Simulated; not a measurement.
## Doping NaYbS₂ for thermoelectric use, calculated with an electronic-structure code

Space group R-3m (No. 166), 4 atoms in the cell of the first input below: a = 6.983 Å, b = 6.983 Å, c = 6.983 Å, α = 32.68°, β = 32.68°, γ = 32.68°.

The volume is a measured one, the structure type a prototype's, with its volume kept and shape and atoms relaxed (pressure 0.3 GPa with this functional, without spin–orbit coupling). Functional: PBE+U (Yb 7 eV).

Spin–orbit coupling is left out. Kohn–Sham gap between the band edges found on a fine mesh: 0.49 eV. The bands are those of the ferromagnetic state at 0 K, though insulators whose moments sit on 4f shells alone mostly order under 100 K, far below the temperatures of the table. The two spin channels have gaps of 0.49 and 2.41 eV, so dilute carriers at an edge can fill one spin alone; the splitting of the conduction band averages out in a paramagnet.

Levels at points 0.012 Å⁻¹ about the band edges give the masses:

```yaml
crystal:
  lattice:
    - [1.9642759547, 1.1340752512, 6.603859458]
    - [-1.9642759547, 1.1340752512, 6.603859458]
    - [0.0, -2.2681505025, 6.603859458]
  atoms:
    - { symbol: Na, position: [0.5, 0.5, 0.5] }
    - { symbol: Yb, position: [0.0, 0.0, 0.0], spin: 1.04 }
    - { symbol: S, position: [0.2588469322, 0.2588469322, 0.2588469322] }
    - { symbol: S, position: [0.7411530678, 0.7411530678, 0.7411530678] }
basis:
  ecutwfc: 420
  ecutrho_ratio: 4
kpoints:
  mp_grid: { grid: [8, 8, 8] }
hamiltonian:
  xc: pbe
  hubbard: { sites: [{ species: Yb, l: f, u_eff: 7.0 }] }
scf:
  occupations: { method: gaussian, width: 0.05 }
  lower_state_search: "off"
output:
  forces: true
  stress: true
  eigenvalues: true
  populations: true
  hubbard: { sites: [{ species: Yb, l: f }] }
  eigenstates:
    kpoints:
      - [0.0, 0.0, 0.0]
      - [0.003751491, -0.003751491, 0.0]
      - [-0.003751491, 0.003751491, 0.0]
      - [0.002165924, 0.002165924, -0.004331848]
      - [-0.002165924, -0.002165924, 0.004331848]
      - [0.012612443, 0.012612443, 0.012612443]
      - [-0.012612443, -0.012612443, -0.012612443]
      - [0.004184244, -0.001121165, -0.003063079]
      - [-0.004184244, 0.001121165, 0.003063079]
      - [0.011571048, 0.006265639, 0.008918344]
      - [-0.011571048, -0.006265639, -0.008918344]
      - [0.010449883, 0.010449883, 0.005855264]
      - [-0.010449883, -0.010449883, -0.005855264]
      - [0.010698218, 0.00636637, 0.004780803]
      - [-0.010698218, -0.00636637, -0.004780803]
      - [0.0, 0.0, -0.5]
      - [0.003751491, -0.003751491, -0.5]
      - [-0.003751491, 0.003751491, -0.5]
      - [0.002165924, 0.002165924, -0.504331848]
      - [-0.002165924, -0.002165924, -0.495668152]
      - [0.012612443, 0.012612443, -0.487387557]
      - [-0.012612443, -0.012612443, -0.512612443]
      - [0.004184244, -0.001121165, -0.503063079]
      - [-0.004184244, 0.001121165, -0.496936921]
      - [0.011571048, 0.006265639, -0.491081656]
      - [-0.011571048, -0.006265639, -0.508918344]
      - [0.010449883, 0.010449883, -0.494144736]
      - [-0.010449883, -0.010449883, -0.505855264]
      - [0.010698218, 0.00636637, -0.495219197]
      - [-0.010698218, -0.00636637, -0.504780803]
    de_dk: true
    e_range: [-0.8368606185599, 0.8499518337187]
magnetization:
  spin_polarized: true
checkpoint:
  read: start.run
  write: ck
  compress: false
  write_wavefunctions: false
  write_every: 100000
```

```bash
dft run input.yaml --threads 4 --pin off --max-ram 9216MiB --backend cpu --events-out ev --progress --plain --runs-dir out
```

start.run is the saved state of an earlier run of the same cell.

Time: 6.9 s on 4 threads of Arm Neoverse V1, with other jobs on the host, peak memory 0.69 GiB.

Edges at k = (0.000, 0.000, 0.000) and (0.000, 0.000, -0.500); masses in electron masses along fixed Cartesian directions (which need not be the axes of a valley), negative for hole-like bands, for at most the three nearest levels of the same spin at these k-points, within 0.3 eV:

```
      edge  band  from the edge (meV)  degeneracy       x       y     z     111
   valence     1                    0           2  -0.890  -0.890  -3.5  -1.119
   valence     2                    0           2  -0.224  -0.224  -3.5  -0.330
conduction     1                    0           1    flat     8.1    20      14
```

These curvatures agree with the slopes at the same points. They hold at the edge alone, and further out the bands need not be parabolic. Degenerate bands can be warped: each is named by its order in energy along a direction and has no mass tensor of its own.

The states of the whole zone with their velocity products:

```yaml
crystal:
  lattice:
    - [1.9642759547, 1.1340752512, 6.603859458]
    - [-1.9642759547, 1.1340752512, 6.603859458]
    - [0.0, -2.2681505025, 6.603859458]
  atoms:
    - { symbol: Na, position: [0.5, 0.5, 0.5] }
    - { symbol: Yb, position: [0.0, 0.0, 0.0], spin: 1.04 }
    - { symbol: S, position: [0.2588469322, 0.2588469322, 0.2588469322] }
    - { symbol: S, position: [0.7411530678, 0.7411530678, 0.7411530678] }
basis:
  ecutwfc: 420
  ecutrho_ratio: 4
kpoints:
  mp_grid: { grid: [8, 8, 8] }
hamiltonian:
  xc: pbe
  hubbard: { sites: [{ species: Yb, l: f, u_eff: 7.0 }] }
scf:
  occupations: { method: gaussian, width: 0.05 }
  lower_state_search: "off"
output:
  forces: true
  stress: true
  eigenvalues: true
  populations: true
  hubbard: { sites: [{ species: Yb, l: f }] }
  states_by_energy: { minimum_broadening: 0.05 }
magnetization:
  spin_polarized: true
checkpoint:
  read: start.run
  write: ck
  compress: false
  write_wavefunctions: false
  write_every: 100000
```

```bash
dft run input.yaml --threads 4 --pin off --max-ram 9216MiB --backend cpu --events-out ev --progress --plain --runs-dir out
```

start.run is the saved state of an earlier run of the same cell.

Time: 16 min on 4 threads of Arm Neoverse V1, on a shared host, peak memory 2.2 GiB.

From that table, at a constant relaxation time τ with Fermi–Dirac weights and rigid bands:

```
T (K)  doping (cm⁻³)  μ − E_F (eV)  σ_xx/τ (10²⁰/Ω m s)  S_xx (μV/K)  Lorenz (10⁻⁸ V²/K²)  ħω_p,xx (eV)
  600         p 1e19        -0.114              0.00596          429                 2.89         0.171
  600         p 1e20        -0.222               0.0409          276                 1.78         0.447
  600         n 1e21         0.176               0.0121         -228                 0.67         0.243
  600         p 1e21        -0.399                0.346          109                 1.92         1.301
  900         p 1e20        -0.167                0.046          303                 2.08         0.474
  900         p 1e21        -0.372                0.319          147                 1.80         1.250
```

6 rows with a Lorenz number over 3 are left out: with so small an uncorrected gap, carriers of both signs are excited across it there.

Task: Which of the dopings listed at 600 K has the largest power factor S²σ/τ along x?

Result: p 1e19: 1.1, p 1e20: 3.1, n 1e21: 0.63, p 1e21: 4.1 (10¹¹ W/m K² s), so p 1e21 cm⁻³, if τ is the same for all. Along z the largest is 1.6, for p 1e21 cm⁻³, as the crystal conducts unlike along its axes. The comparison of n with p holds for the ordered state alone: spin-split edges offer fewer states, which lowers S at a given doping.

Caveats: melting, decomposition and changes of phase at these temperatures weren't checked; no scattering is computed, and the gap isn't corrected; no spin-orbit coupling, which matters for these elements; not tested for a lower state; state of the open shells carried from another run.

Among the listed dopings at 600 K, hole doping wins because conductivity grows faster than the squared Seebeck coefficient falls. The power factor still rises up to p 1e21 cm⁻³, so the optimum isn't bracketed. The holes probably occupy S 3p states, whose in-plane overlap gives the lighter masses along x, while weaker overlap across the layers explains the heavy mass of -3.5 along z.

The nearly flat conduction edge in one spin channel fits the single empty 4f state of Yb³⁺. These contracted orbitals hardly overlap, so electrons conduct poorly despite a sizeable Seebeck coefficient, and the low Lorenz number of 0.67 reflects the narrow energy range that carries the current.

NaYbS₂ is known as a wide-gap insulator, so 0.49 eV is far too small, probably because the chosen functional and U place the empty 4f level too low relative to S 3p. Added electrons may also localize as Yb²⁺ polarons and move by hopping, which the rigid-band comparison of n with p can't describe.
